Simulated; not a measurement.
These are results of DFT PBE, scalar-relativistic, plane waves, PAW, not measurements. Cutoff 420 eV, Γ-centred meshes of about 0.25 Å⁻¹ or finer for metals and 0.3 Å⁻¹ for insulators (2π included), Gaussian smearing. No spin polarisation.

All energies are static (0 K, no zero-point motion).

Compare these two cells of ZnH2I4, each relaxed at this level.

1.

```
Zn H I
1.0
     4.34692    0.00000    0.00000
     1.57022    7.25370    0.00000
     1.22142    1.43859    8.07558
Zn H I
1 2 4
Direct
  0.32949 0.37658 0.44706
  0.37995 0.00182 0.26456
  0.78956 0.71601 0.72654
  0.15173 0.73351 0.38088
  0.45679 0.21433 0.16489
  0.56265 0.72414 0.90239
  0.82983 0.23361 0.61369
```

2.

```
Zn H I
1.0
     7.94961    0.00000    0.00000
     0.00000    4.31740    0.00000
    -1.98060    0.00000    7.74941
Zn H I
1 2 4
Direct
  0.42115 0.00000 0.43857
  0.10376 0.00000 0.05160
  0.77595 0.50000 0.80736
  0.31395 0.00000 0.06648
  0.79886 0.50000 0.01703
  0.74646 0.00000 0.50050
  0.25618 0.50000 0.51666
```

Problem. Which form is favoured at zero pressure, and by what margin per atom?

Solution. Cell 1 is lower, by 10 meV/atom. Cell 1 has space group P1 (No. 1), 36.4 Å³/atom and a gap of 2.51 eV on its mesh; cell 2 has space group Pm (No. 6), 38.0 Å³/atom and a gap of 1.91 eV. Counting I atoms around H and Zn (those within 1.25 times the shortest such distance or 1.15 times the sum of covalent radii), cell 1 and cell 2 both have Zn 4, H 1. Both come from trial cells of a structure search.

Weakly bound directions are ill-defined at this level, which has no dispersion term (P1, Pm), and this can change margins and order among such cells. These runs have no spin–orbit coupling, which can matter for I. Kohn–Sham gaps at this level usually fall short of measured ones. The missing spin–orbit coupling can work the other way here. With hydrogen, zero-point motion can shift such differences by 10 meV/atom or more. With atoms moved at random, cell 2 went lower on a coarse mesh, which no converged run confirmed. With atoms moved at random, cell 1 came back.

Wall-clock times, where recorded: PBE cell relaxation (2 runs, 7 atoms), 9.6 to 10 min each on one thread; PBE phonon run, 20 min on 3 threads. They ran on Arm Neoverse V2. Launch command of the longest: `dft run input.yaml --threads 3 --pin off --max-ram 7680MiB --backend cpu --events-out ev --progress --plain --runs-dir out`. The times give a sense of scale, and aren't a controlled comparison. The hosts were shared, so the times are rough. The program was a development build.
